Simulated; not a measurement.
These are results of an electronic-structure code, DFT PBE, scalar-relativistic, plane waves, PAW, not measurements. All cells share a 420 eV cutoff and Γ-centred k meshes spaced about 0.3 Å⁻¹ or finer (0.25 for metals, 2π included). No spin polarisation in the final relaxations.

All energies are static (0 K, no zero-point motion). All come from trial cells, and lower structures may exist.

Question: Which of these relaxed structures of Zn2SnN is the lowest in energy?
A.

```xyz
4
Lattice="3.3449 0.0000 0.0000 -1.6725 2.8968 0.0000 0.0000 0.0000 7.8795" Properties=species:S:1:pos:R:3 pbc="T T T"
Zn    0.0000    0.0000    4.9366
Zn    0.0000    0.0000    2.2962
Sn    1.6725    0.9656    7.5181
N     1.6725    0.9656    5.3971
```

B.

```xyz
4
Lattice="3.3529 0.0000 0.0000 0.0000 3.3529 0.0000 0.0000 0.0000 6.6134" Properties=species:S:1:pos:R:3 pbc="T T T"
Zn    0.0000    1.6764    2.3375
Zn    1.6764    0.0000    4.2759
Sn    0.0000    0.0000    0.0000
N     1.6764    1.6764    3.3067
```

C.

```xyz
4
Lattice="1.6245 0.9379 6.9403 -1.6245 0.9379 6.9403 0.0000 -1.8758 6.9403" Properties=species:S:1:pos:R:3 pbc="T T T"
Zn    0.0000    0.0000    5.9086
Zn    0.0000    0.0000   14.9124
Sn    0.0000    0.0000   10.4105
N     0.0000    0.0000    0.0000
```

D.

```xyz
4
Lattice="3.3307 0.0000 0.0000 -1.6653 2.8844 0.0000 0.0000 0.0000 7.6123" Properties=species:S:1:pos:R:3 pbc="T T T"
Zn    1.6653    0.9615    1.8544
Zn    0.0000    0.0000    4.1505
Sn    0.0000    0.0000    7.2349
N     1.6653    0.9615    3.7845
```

Answer: B. It has space group P-4m2 (No. 115); the next, D, with space group P3m1 (No. 156), lies 27 meV/atom higher. Counting Sn or Zn atoms around N (for each partner element, those within 1.25 times its shortest distance or 1.15 times the sum of covalent radii, where it is the nearest in units of that sum or under 1.3), the lowest and the next both have N 4. Even the lowest lies +0.19 eV/atom against the elements.

In P-4m2, P3m1 at 18.3 Å³/atom, R-3m, P3m1 at 19.1 Å³/atom an odd number of electrons in the primitive cell allows no gap without spin; a larger cell or a magnetic state could open one. Cells relaxed within their symmetry can be saddle points. Some candidate types were left out of the draw beforehand, so a known form may be missing.

Run times: 8 of the runs behind this (PBE cell relaxation; inputs of 4 atoms) took 24 s to 2.1 min of wall time each (median 70 s), on one thread of Arm Neoverse V1. Launch command: `dft run input.yaml --threads 1 --pin off --max-ram 2560MiB --backend cpu --events-out ev --progress --plain --runs-dir out`. The hosts were shared with other jobs. The program was a development build.
